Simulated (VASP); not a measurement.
# CsH: molecular dynamics, part 2 of 3

Aim: follow CsH in time and read averages from the run. The start is a cell from a database of measured crystal structures.

VASP 6.6.1; PBEsol; plane waves and PAW (Cs_sv, H).

So far. Step 2 (Relax the host): The run ended after 5 ionic steps, 0.010 eV below its first step, once forces and stress met EDIFFG = -0.02. Step 3 (Relax the host again, on a new basis): The start already met the threshold, so nothing moved.

The database entry behind the starting cell differs from later determinations by our own check (0.1 to 0.3 % short, probably kX units), so it need not match the best structure at ambient conditions.

**4. Molecular dynamics**

System of this step: CsH. Symmetry: Fm-3m, No. 225, cubic system. The conventional cell has a = 6.229 Å, b = 6.229 Å, c = 6.229 Å, α = 90.00°, β = 90.00°, γ = 90.00°. Nearest to Cs lie 6 H at 3.11 Å. H has 6 Cs at 3.11 Å nearest. Farther neighbours are not listed.

Few k-points, a looser threshold and, at fixed cell, a modest cutoff make many steps affordable, at some cost in the accuracy of forces and more in that of pressure. The electronic smearing is set to the highest ionic temperature of the stage, and to no less than 300 K.

Input file INCAR:

```
SYSTEM = CsH
PREC = Normal
ENCUT = 330
EDIFF = 1E-04
NELM = 120
ISMEAR = -1
SIGMA = 0.0431
LREAL = Auto
ALGO = VeryFast
GGA = PS
NBANDS = 84
LWAVE = .FALSE.
LCHARG = .FALSE.
NCORE = 4
IBRION = 0
NSW = 350
POTIM = 0.5
TEBEG = 500
TEEND = 500
ISYM = 0
ISIF = 3
NELMIN = 4
MAXMIX = 40
NBLOCK = 1
RANDOM_SEED = 352295 0 0
NWRITE = 1
MDALGO = 3
LANGEVIN_GAMMA = 10 10
LANGEVIN_GAMMA_L = 10
PMASS = 100
PSTRESS = 0
```

Input file POSCAR:

```
CsH
1.0
    0.0000000000      6.2290191630      6.2290191630
    6.2290191630      0.0000000000      6.2290191630
    9.3435287445      9.3435287445      0.0000000000
Cs H
12 12
Direct
    0.0000000000      0.0000000000      0.0000000000
    0.0000000000      0.0000000000      0.3333333333
    0.0000000000      0.0000000000      0.6666666667
    0.0000000000      0.5000000000      0.0000000000
    0.0000000000      0.5000000000      0.3333333333
    0.0000000000      0.5000000000      0.6666666667
    0.5000000000      0.0000000000      0.0000000000
    0.5000000000      0.0000000000      0.3333333333
    0.5000000000      0.0000000000      0.6666666667
    0.5000000000      0.5000000000      0.0000000000
    0.5000000000      0.5000000000      0.3333333333
    0.5000000000      0.5000000000      0.6666666667
    0.2500000000      0.2500000000      0.1666666667
    0.2500000000      0.2500000000      0.5000000000
    0.2500000000      0.2500000000      0.8333333333
    0.2500000000      0.7500000000      0.1666666667
    0.2500000000      0.7500000000      0.5000000000
    0.2500000000      0.7500000000      0.8333333333
    0.7500000000      0.2500000000      0.1666666667
    0.7500000000      0.2500000000      0.5000000000
    0.7500000000      0.2500000000      0.8333333333
    0.7500000000      0.7500000000      0.1666666667
    0.7500000000      0.7500000000      0.5000000000
    0.7500000000      0.7500000000      0.8333333333
```

Input file KPOINTS:

```
Automatic mesh
0
Gamma
1 1 1
0 0 0
```

Potentials, in the order of the species: Cs_sv and H (PBE family, release 64).

The run is started by

```bash
> mpirun -np 4 vasp_gam
```

The log of the run:

```text
[banner, memory and clock lines left out]
running    4 mpi-ranks, on    1 nodes
 distrk:  each k-point on    4 cores,    1 groups
 distr:  one band on    4 cores,    1 groups

 POSCAR found type information on POSCAR CsH
 POSCAR found :  2 types and      24 ions
 [... a notice as in an earlier step ...]

 LDA part: xc-table for (Slater+PW92), standard interpolation
 POSCAR, INCAR and KPOINTS ok, starting setup
 FFT: planning ... GRIDC
 FFT: planning ... GRID_SOFT
 FFT: planning ... GRID
 WAVECAR not read
 prediction of wavefunctions initialized - no I/O
 entering main loop
       N       E                     dE             d eps       ncg     rms          rms(c)
RMM:   1     0.143203013188E+04    0.14320E+04   -0.30025E+04    84   0.739E+02
RMM:   2     0.620256351566E+03   -0.81177E+03   -0.87348E+03    84   0.179E+02
RMM:   3     0.322971292223E+03   -0.29729E+03   -0.38311E+03    84   0.105E+02
RMM:   4     0.114353930199E+03   -0.20862E+03   -0.21644E+03    84   0.878E+01
RMM:   5    -0.593469671600E+01   -0.12029E+03   -0.11009E+03    84   0.589E+01
RMM:   6    -0.507286941522E+02   -0.44794E+02   -0.36962E+02    84   0.381E+01
RMM:   7    -0.607112891882E+02   -0.99826E+01   -0.90092E+01    84   0.177E+01
RMM:   8    -0.630055695106E+02   -0.22943E+01   -0.21155E+01    84   0.851E+00
RMM:   9    -0.635937673520E+02   -0.58820E+00   -0.57258E+00   169   0.387E+00
RMM:  10    -0.637139443825E+02   -0.12018E+00   -0.12508E+00   171   0.167E+00
RMM:  11    -0.637301715333E+02   -0.16227E-01   -0.16346E-01   171   0.698E-01
RMM:  12    -0.637359438467E+02   -0.57723E-02   -0.57329E-02   159   0.333E-01    0.120E+01
RMM:  13    -0.562250610202E+02    0.75109E+01   -0.94001E+00   220   0.384E+00    0.515E+00
RMM:  14    -0.545699424490E+02    0.16551E+01   -0.78901E+00   205   0.323E+00    0.191E+00
RMM:  15    -0.547347660620E+02   -0.16482E+00   -0.31587E-01   185   0.110E+00    0.615E-01
RMM:  16    -0.547302648782E+02    0.45012E-02   -0.17771E-01   188   0.570E-01    0.123E-01
RMM:  17    -0.547331870737E+02   -0.29222E-02   -0.12060E-02   174   0.186E-01    0.130E-01
RMM:  18    -0.547320315289E+02    0.11555E-02   -0.28337E-03   157   0.915E-02    0.257E-02
RMM:  19    -0.547320820420E+02   -0.50513E-04   -0.62195E-04   125   0.422E-02
      1 T=   490. E= -.53020605E+02 F= -.54732082E+02 E0= -.54732082E+02  EK= 0.17115E+01 SP= 0.00E+00 SK= 0.00E+00
 bond charge predicted
       N       E                     dE             d eps       ncg     rms          rms(c)
RMM:   1    -0.547277264807E+02    0.43050E-02   -0.11155E+00   168   0.214E+00    0.178E-01
RMM:   2    -0.547305774146E+02   -0.28509E-02   -0.42580E-02   168   0.510E-01    0.964E-02
RMM:   3    -0.547305623261E+02    0.15088E-04   -0.53423E-03   160   0.147E-01    0.525E-02
RMM:   4    -0.547304407087E+02    0.12162E-03   -0.10018E-03   155   0.626E-02    0.251E-02
RMM:   5    -0.547304396258E+02    0.10829E-05   -0.24597E-04   122   0.254E-02
      2 T=   482. E= -.53047851E+02 F= -.54730440E+02 E0= -.54730440E+02  EK= 0.16826E+01 SP= 0.00E+00 SK= 0.00E+00
[... from here on, the cycles between the ionic steps are left out ...]
      6 T=   495. E= -.52961752E+02 F= -.54688477E+02 E0= -.54688477E+02  EK= 0.17267E+01 SP= 0.00E+00 SK= 0.00E+00
     11 T=   469. E= -.52921985E+02 F= -.54559925E+02 E0= -.54559925E+02  EK= 0.16379E+01 SP= 0.00E+00 SK= 0.00E+00
     16 T=   417. E= -.52919597E+02 F= -.54375531E+02 E0= -.54375531E+02  EK= 0.14559E+01 SP= 0.00E+00 SK= 0.00E+00
     21 T=   370. E= -.52911609E+02 F= -.54201608E+02 E0= -.54201608E+02  EK= 0.12900E+01 SP= 0.00E+00 SK= 0.00E+00
     26 T=   353. E= -.52830545E+02 F= -.54062631E+02 E0= -.54062631E+02  EK= 0.12321E+01 SP= 0.00E+00 SK= 0.00E+00
     31 T=   347. E= -.52787326E+02 F= -.53999803E+02 E0= -.53999803E+02  EK= 0.12125E+01 SP= 0.00E+00 SK= 0.00E+00
     36 T=   373. E= -.52705140E+02 F= -.54005278E+02 E0= -.54005278E+02  EK= 0.13001E+01 SP= 0.00E+00 SK= 0.00E+00
     41 T=   419. E= -.52597118E+02 F= -.54060991E+02 E0= -.54060991E+02  EK= 0.14639E+01 SP= 0.00E+00 SK= 0.00E+00
     46 T=   424. E= -.52649658E+02 F= -.54127813E+02 E0= -.54127813E+02  EK= 0.14782E+01 SP= 0.00E+00 SK= 0.00E+00
     51 T=   452. E= -.52603054E+02 F= -.54181817E+02 E0= -.54181817E+02  EK= 0.15788E+01 SP= 0.00E+00 SK= 0.00E+00
     56 T=   463. E= -.52592236E+02 F= -.54206705E+02 E0= -.54206705E+02  EK= 0.16145E+01 SP= 0.00E+00 SK= 0.00E+00
     61 T=   457. E= -.52612239E+02 F= -.54206991E+02 E0= -.54206991E+02  EK= 0.15948E+01 SP= 0.00E+00 SK= 0.00E+00
     66 T=   474. E= -.52539497E+02 F= -.54193090E+02 E0= -.54193090E+02  EK= 0.16536E+01 SP= 0.00E+00 SK= 0.00E+00
     71 T=   462. E= -.52548390E+02 F= -.54159232E+02 E0= -.54159232E+02  EK= 0.16108E+01 SP= 0.00E+00 SK= 0.00E+00
     76 T=   488. E= -.52420551E+02 F= -.54125004E+02 E0= -.54125004E+02  EK= 0.17045E+01 SP= 0.00E+00 SK= 0.00E+00
     81 T=   505. E= -.52361089E+02 F= -.54123522E+02 E0= -.54123522E+02  EK= 0.17624E+01 SP= 0.00E+00 SK= 0.00E+00
     86 T=   475. E= -.52469844E+02 F= -.54128920E+02 E0= -.54128920E+02  EK= 0.16591E+01 SP= 0.00E+00 SK= 0.00E+00
     91 T=   458. E= -.52518109E+02 F= -.54116295E+02 E0= -.54116295E+02  EK= 0.15982E+01 SP= 0.00E+00 SK= 0.00E+00
     96 T=   461. E= -.52483519E+02 F= -.54094067E+02 E0= -.54094067E+02  EK= 0.16105E+01 SP= 0.00E+00 SK= 0.00E+00
    101 T=   486. E= -.52363961E+02 F= -.54059413E+02 E0= -.54059413E+02  EK= 0.16955E+01 SP= 0.00E+00 SK= 0.00E+00
    106 T=   459. E= -.52405189E+02 F= -.54008607E+02 E0= -.54008607E+02  EK= 0.16034E+01 SP= 0.00E+00 SK= 0.00E+00
    111 T=   451. E= -.52403114E+02 F= -.53976843E+02 E0= -.53976843E+02  EK= 0.15737E+01 SP= 0.00E+00 SK= 0.00E+00
    116 T=   434. E= -.52447833E+02 F= -.53963462E+02 E0= -.53963462E+02  EK= 0.15156E+01 SP= 0.00E+00 SK= 0.00E+00
    121 T=   427. E= -.52472810E+02 F= -.53963039E+02 E0= -.53963039E+02  EK= 0.14902E+01 SP= 0.00E+00 SK= 0.00E+00
    126 T=   422. E= -.52493766E+02 F= -.53968215E+02 E0= -.53968215E+02  EK= 0.14744E+01 SP= 0.00E+00 SK= 0.00E+00
    131 T=   464. E= -.52342040E+02 F= -.53962143E+02 E0= -.53962143E+02  EK= 0.16201E+01 SP= 0.00E+00 SK= 0.00E+00
    136 T=   475. E= -.52260396E+02 F= -.53916569E+02 E0= -.53916569E+02  EK= 0.16562E+01 SP= 0.00E+00 SK= 0.00E+00
    141 T=   453. E= -.52258855E+02 F= -.53840913E+02 E0= -.53840913E+02  EK= 0.15821E+01 SP= 0.00E+00 SK= 0.00E+00
    146 T=   438. E= -.52209415E+02 F= -.53739541E+02 E0= -.53739541E+02  EK= 0.15301E+01 SP= 0.00E+00 SK= 0.00E+00
    151 T=   441. E= -.52125828E+02 F= -.53663228E+02 E0= -.53663228E+02  EK= 0.15374E+01 SP= 0.00E+00 SK= 0.00E+00
    156 T=   390. E= -.52253099E+02 F= -.53613643E+02 E0= -.53613643E+02  EK= 0.13605E+01 SP= 0.00E+00 SK= 0.00E+00
    161 T=   403. E= -.52204093E+02 F= -.53612281E+02 E0= -.53612281E+02  EK= 0.14082E+01 SP= 0.00E+00 SK= 0.00E+00
    166 T=   445. E= -.52111361E+02 F= -.53664302E+02 E0= -.53664302E+02  EK= 0.15529E+01 SP= 0.00E+00 SK= 0.00E+00
    171 T=   468. E= -.52115105E+02 F= -.53746750E+02 E0= -.53746750E+02  EK= 0.16316E+01 SP= 0.00E+00 SK= 0.00E+00
    176 T=   480. E= -.52144389E+02 F= -.53818712E+02 E0= -.53818712E+02  EK= 0.16743E+01 SP= 0.00E+00 SK= 0.00E+00
    181 T=   478. E= -.52168912E+02 F= -.53836009E+02 E0= -.53836009E+02  EK= 0.16671E+01 SP= 0.00E+00 SK= 0.00E+00
    186 T=   468. E= -.52161413E+02 F= -.53794383E+02 E0= -.53794383E+02  EK= 0.16330E+01 SP= 0.00E+00 SK= 0.00E+00
    191 T=   440. E= -.52162580E+02 F= -.53698005E+02 E0= -.53698005E+02  EK= 0.15354E+01 SP= 0.00E+00 SK= 0.00E+00
    196 T=   388. E= -.52220245E+02 F= -.53573967E+02 E0= -.53573967E+02  EK= 0.13537E+01 SP= 0.00E+00 SK= 0.00E+00
    201 T=   359. E= -.52199521E+02 F= -.53452572E+02 E0= -.53452572E+02  EK= 0.12531E+01 SP= 0.00E+00 SK= 0.00E+00
    206 T=   380. E= -.52030620E+02 F= -.53357058E+02 E0= -.53357058E+02  EK= 0.13264E+01 SP= 0.00E+00 SK= 0.00E+00
    211 T=   371. E= -.52015601E+02 F= -.53309984E+02 E0= -.53309984E+02  EK= 0.12944E+01 SP= 0.00E+00 SK= 0.00E+00
    216 T=   377. E= -.52006960E+02 F= -.53321201E+02 E0= -.53321201E+02  EK= 0.13142E+01 SP= 0.00E+00 SK= 0.00E+00
    221 T=   413. E= -.51928820E+02 F= -.53369844E+02 E0= -.53369844E+02  EK= 0.14410E+01 SP= 0.00E+00 SK= 0.00E+00
    226 T=   410. E= -.52012517E+02 F= -.53443885E+02 E0= -.53443885E+02  EK= 0.14314E+01 SP= 0.00E+00 SK= 0.00E+00
    231 T=   483. E= -.51841850E+02 F= -.53528698E+02 E0= -.53528698E+02  EK= 0.16868E+01 SP= 0.00E+00 SK= 0.00E+00
    236 T=   536. E= -.51720074E+02 F= -.53591287E+02 E0= -.53591287E+02  EK= 0.18712E+01 SP= 0.00E+00 SK= 0.00E+00
    241 T=   527. E= -.51731438E+02 F= -.53572385E+02 E0= -.53572385E+02  EK= 0.18409E+01 SP= 0.00E+00 SK= 0.00E+00
    246 T=   447. E= -.51917850E+02 F= -.53479190E+02 E0= -.53479190E+02  EK= 0.15613E+01 SP= 0.00E+00 SK= 0.00E+00
    251 T=   396. E= -.51990903E+02 F= -.53371420E+02 E0= -.53371420E+02  EK= 0.13805E+01 SP= 0.00E+00 SK= 0.00E+00
    256 T=   401. E= -.51900756E+02 F= -.53300876E+02 E0= -.53300876E+02  EK= 0.14001E+01 SP= 0.00E+00 SK= 0.00E+00
    261 T=   394. E= -.51929459E+02 F= -.53303997E+02 E0= -.53303997E+02  EK= 0.13745E+01 SP= 0.00E+00 SK= 0.00E+00
    266 T=   422. E= -.51846920E+02 F= -.53319023E+02 E0= -.53319023E+02  EK= 0.14721E+01 SP= 0.00E+00 SK= 0.00E+00
    271 T=   464. E= -.51712048E+02 F= -.53332011E+02 E0= -.53332011E+02  EK= 0.16200E+01 SP= 0.00E+00 SK= 0.00E+00
    276 T=   447. E= -.51764527E+02 F= -.53324530E+02 E0= -.53324530E+02  EK= 0.15600E+01 SP= 0.00E+00 SK= 0.00E+00
    281 T=   471. E= -.51693870E+02 F= -.53336520E+02 E0= -.53336520E+02  EK= 0.16427E+01 SP= 0.00E+00 SK= 0.00E+00
    286 T=   432. E= -.51831888E+02 F= -.53341059E+02 E0= -.53341059E+02  EK= 0.15092E+01 SP= 0.00E+00 SK= 0.00E+00
    291 T=   435. E= -.51774705E+02 F= -.53291822E+02 E0= -.53291822E+02  EK= 0.15171E+01 SP= 0.00E+00 SK= 0.00E+00
    296 T=   426. E= -.51736573E+02 F= -.53225049E+02 E0= -.53225049E+02  EK= 0.14885E+01 SP= 0.00E+00 SK= 0.00E+00
    301 T=   403. E= -.51781878E+02 F= -.53189975E+02 E0= -.53189975E+02  EK= 0.14081E+01 SP= 0.00E+00 SK= 0.00E+00
    306 T=   403. E= -.51787359E+02 F= -.53194367E+02 E0= -.53194367E+02  EK= 0.14070E+01 SP= 0.00E+00 SK= 0.00E+00
    311 T=   385. E= -.51854382E+02 F= -.53198106E+02 E0= -.53198106E+02  EK= 0.13437E+01 SP= 0.00E+00 SK= 0.00E+00
    316 T=   422. E= -.51704594E+02 F= -.53175855E+02 E0= -.53175855E+02  EK= 0.14713E+01 SP= 0.00E+00 SK= 0.00E+00
    321 T=   438. E= -.51612157E+02 F= -.53140622E+02 E0= -.53140622E+02  EK= 0.15285E+01 SP= 0.00E+00 SK= 0.00E+00
    326 T=   448. E= -.51543981E+02 F= -.53108389E+02 E0= -.53108389E+02  EK= 0.15644E+01 SP= 0.00E+00 SK= 0.00E+00
    331 T=   411. E= -.51668853E+02 F= -.53101743E+02 E0= -.53101743E+02  EK= 0.14329E+01 SP= 0.00E+00 SK= 0.00E+00
    336 T=   418. E= -.51666432E+02 F= -.53124706E+02 E0= -.53124706E+02  EK= 0.14583E+01 SP= 0.00E+00 SK= 0.00E+00
    341 T=   415. E= -.51686984E+02 F= -.53135618E+02 E0= -.53135618E+02  EK= 0.14486E+01 SP= 0.00E+00 SK= 0.00E+00
    346 T=   405. E= -.51738511E+02 F= -.53152459E+02 E0= -.53152459E+02  EK= 0.14139E+01 SP= 0.00E+00 SK= 0.00E+00
    349 T=   419. E= -.51716760E+02 F= -.53178719E+02 E0= -.53178719E+02  EK= 0.14620E+01 SP= 0.00E+00 SK= 0.00E+00
 bond charge predicted
 prediction of wavefunctions
       N       E                     dE             d eps       ncg     rms          rms(c)
RMM:   1    -0.531894659108E+02   -0.10746E-01   -0.28829E-02   156   0.395E-01    0.292E-02
RMM:   2    -0.531895413486E+02   -0.75438E-04   -0.10783E-03   122   0.751E-02    0.122E-02
RMM:   3    -0.531895539204E+02   -0.12572E-04   -0.17639E-04   109   0.237E-02    0.798E-03
RMM:   4    -0.531895524925E+02    0.14279E-05   -0.23999E-05    68   0.106E-02
    350 T=   411. E= -.51756542E+02 F= -.53189552E+02 E0= -.53189552E+02  EK= 0.14330E+01 SP= 0.00E+00 SK= 0.00E+00
 bond charge predicted
 prediction of wavefunctions
 wavefunctions rotated
```

The job ended after 8.2 min (4 MPI ranks of AMD EPYC 7R43, shared host; peak memory 0.59 GiB).

[end of part 2 of 3]

[Lines on the potential files, build, host, timing and source positions are cut from VASP's logs without a mark.]

[Logs are printed without paths, hosts, clocks, repeated set-up lines and the standing remarks that a program may print on its own settings, such as how far it seeks lower states.]

[Hosts, paths, dates, database ids (printed as entryN), source tags and the programs' standing remarks are cut or masked in the printed files.]

[Runs that stopped without an error message from VASP are left out.]
